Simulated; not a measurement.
Theory: DFT PBE, scalar-relativistic, plane waves, PAW. Settings: cutoff 420 eV, Γ-centred meshes spaced at most about 0.3 Å⁻¹, and about 0.25 Å⁻¹ or finer for metals (2π included), Gaussian smearing. No spin polarisation.

Each guess is relaxed in cell and atoms at zero pressure, on a coarse mesh first where it starts far from rest and then on a converged one. The steps can't lower the symmetry of the start, but it can rise. Energies are static (0 K, no zero-point motion).

Two unrelaxed guesses for Si4C:

Guess 1.

```
Si C
1.0
     2.56769   -1.81646    0.00000
     2.56769    1.81646    0.00000
    -1.33395    0.00000    3.90581
Si C
4 1
Cartesian
  -0.0649 0.0000 2.5583
  3.8663 0.0000 1.3475
  2.5079 0.0000 2.6364
  1.2935 0.0000 1.2694
  2.5677 0.0000 0.0000
```

Guess 2.

```
Si C
1.0
    -2.60354    2.60354    2.60354
     2.60354   -2.60354    2.60354
     2.60354    2.60354   -2.60354
Si C
4 1
Direct
  0.50000 0.50000 0.50000
  0.50000 0.00000 0.00000
  0.00000 0.00000 0.50000
  0.00000 0.50000 0.00000
  0.00000 0.00000 0.00000
```

Question: Which guess leads to the lower structure, and by how much?

Answer: Guess 1 ends lower, by 295 meV/atom. Guess 1: C2/m at 7.3 Å³/atom → C2/m at 13.6 Å³/atom; Guess 2: Im-3m at 14.1 Å³/atom → Im-3m at 13.7 Å³/atom. Counting Si atoms around C (those within 1.25 times the shortest such distance or 1.15 times the sum of covalent radii; the shortest distance is added where it is long for a bond), the end of guess 1 has C 4 and the end of guess 2 has C 8 from 2.2 Å. The end of guess 1 holds Si–Si nets (shortest 2.50 Å); in the end of guess 2 the shortest Si–Si distance is 2.58 Å, near bonding range too. End of guess 1. Conventional cell: a = 5.065 Å, b = 5.040 Å, c = 5.439 Å, β = 101.7°. Si on its first site has 1 C at 1.89 Å and 5 Si at 2.50–2.68 Å; Si on its second site has 1 C at 2.01 Å and 6 Si at 2.50–2.68 Å; around C lie 2 Si at 1.89 Å and 2 Si at 2.01 Å. End of guess 2. Conventional cell: a = 5.156 Å. Around Si lie 2 C at 2.23 Å and 6 Si at 2.58 Å; C has 8 Si at 2.23 Å.

Ends held by symmetry can be saddle points. Neither end is the lowest form computed: that has Si and C ordered on diamond sites, space group I4_1/a (No. 88) and lies 0.57 eV/atom below the better end. Even the lowest of the cells shown lies +0.67 eV/atom against the elements. Some structure types and database cells were kept out of the candidates from the start, so a known form may be missing.
